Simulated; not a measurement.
## Relaxing an invented Rb3Sr2P3 structure

The calculation used DFT PBE, scalar-relativistic, plane waves, PAW. Cutoff 420 eV, Gaussian smearing, Γ-centred meshes. Cell and atoms relax first on a coarse mesh, the cell is then made exact in the group found at 0.06 to 0.08 Å, and last on a converged mesh; the steps can't lower the symmetry of their start. No spin polarisation.

The cell of Rb3Sr2P3 is invented: random cell by space group and Wyckoff sites (P4mm, No. 99). Its size is a rough estimate.

```cif
data_structure
_symmetry_space_group_name_H-M 'P4mm'
_symmetry_Int_Tables_number 99
_cell_length_a 5.5257
_cell_length_b 5.5257
_cell_length_c 9.7830
_cell_angle_alpha 90.000
_cell_angle_beta 90.000
_cell_angle_gamma 90.000
_cell_volume 298.70
loop_
_atom_site_label
_atom_site_type_symbol
_atom_site_symmetry_multiplicity
_atom_site_Wyckoff_symbol
_atom_site_fract_x
_atom_site_fract_y
_atom_site_fract_z
_atom_site_occupancy
Rb1 Rb 1 a 0.00000 0.00000 0.03379 1
Rb2 Rb 2 c 0.50000 0.00000 0.34909 1
Sr1 Sr 1 b 0.50000 0.50000 0.71572 1
Sr2 Sr 1 a 0.00000 0.00000 0.70070 1
P1 P 1 b 0.50000 0.50000 0.03438 1
P2 P 2 c 0.50000 0.00000 0.55287 1
```

The zero of energy is the elements' standard structures at the same level; no fitted shifts are applied. The references include black phosphorus.

Q: What does it relax into?

A: The symmetry stays P4mm (No. 99). The volume per atom grows by 7.2 %, from 37.3 to 40.0 Å³. The shortest distance goes from 1.99 Å (Rb–P) to 2.92 Å (Sr–P). Conventional cell: a = 5.687 Å, c = 9.899 Å. Around Rb on a site of symmetry 4mm lie 1 Sr at 3.58 Å, 8 P at 4.08–4.25 Å, 4 Rb at 4.32 Å and 4 Sr at 4.37 Å; around Rb on a site of symmetry 2mm lie 2 P at 3.40 Å, 1 P at 3.72 Å, 4 Rb at 4.02 Å, 2 Sr at 4.18 Å and 2 Rb at 4.32 Å; around Sr on its first site lie 5 P at 3.09 Å and 4 Rb at 4.37 Å; Sr on its second site has 4 P at 2.92 Å, 1 Rb at 3.58 Å and 4 Rb at 4.18 Å; P on a site of symmetry 4mm has 1 Sr at 3.09 Å and 4 Rb at 3.40 Å; 1 more site not described.

```cif
data_structure
_symmetry_space_group_name_H-M 'P4mm'
_symmetry_Int_Tables_number 99
_cell_length_a 5.6875
_cell_length_b 5.6875
_cell_length_c 9.8987
_cell_angle_alpha 90.000
_cell_angle_beta 90.000
_cell_angle_gamma 90.000
_cell_volume 320.20
loop_
_atom_site_label
_atom_site_type_symbol
_atom_site_symmetry_multiplicity
_atom_site_Wyckoff_symbol
_atom_site_fract_x
_atom_site_fract_y
_atom_site_fract_z
_atom_site_occupancy
Rb1 Rb 1 a 0.00000 0.00000 0.95185 1
Rb2 Rb 2 c 0.50000 0.00000 0.28038 1
Sr1 Sr 1 b 0.50000 0.50000 0.77997 1
Sr2 Sr 1 a 0.00000 0.00000 0.59052 1
P1 P 1 b 0.50000 0.50000 0.09224 1
P2 P 2 c 0.50000 0.00000 0.65659 1
```

Q: How does it come out in energy, and is it a metal?

A:

- Energy over the elements: −0.28 eV/atom
- Gap on the 6×6×4 mesh of the 8-atom cell: 0 eV (a metal)

The last run used Gaussian smearing of 0.10 eV. The reference form of P is held partly by dispersion forces, which this level lacks. Symmetry constrained the relaxation, so the result can be a saddle point. Another cell of the same search, in Cm, lies 241 meV/atom lower, so this cell isn't the stable form at this level.

Run times: 3 of the runs behind this (PBE cell relaxation; inputs of 8 atoms) took 75 s to 3.5 min of wall time each, on 1 to 4 threads of Arm Neoverse V1. Launch command of the longest: `dft run input.yaml --threads 1 --pin off --max-ram 2560MiB --backend cpu --events-out ev --progress --plain --runs-dir out`. The hosts were shared, and the program was a development build.
